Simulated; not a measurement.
RbCl (zincblende type), DFT, PBE, all-electron LAPW, scalar-relativistic, on 1 thread of AMD EPYC 7R43 64-Core Processor (Zen 3) (shared host).

Command: `dft run input.yaml --threads 1 --pin off --max-ram 2048MiB --backend cpu --events-out ev --progress --plain --runs-dir out`

```yaml
crystal:
  lattice:
    - [0.0, 3.5536937203, 3.5536937203]
    - [3.5536937203, 0.0, 3.5536937203]
    - [3.5536937203, 3.5536937203, 0.0]
  atoms:
    - { symbol: Rb, position: [0.0, 0.0, 0.0] }
    - { symbol: Cl, position: [0.25, 0.25, 0.25] }
kpoints:
  mp_grid: { grid: [11, 11, 11] }
scf:
  occupations: { method: fermi_dirac, width: 0.08 }
hamiltonian:
  xc: pbe
  pseudopotentials: { kind: all_electron, lapw: { basis_error: 0.001 } }
output:
  forces: true
  stress: true
  eigenvalues: true
  populations: true
```

(1) How large is the problem that the program sets up?

(2) About how long does it take?

Results:

(1) 56 irreducible k-points, 339 plane waves at Γ, 24 bands.

(2) 20 s of wall time for 7 SCF iterations. Times on shared machines scatter by tens of per cent.
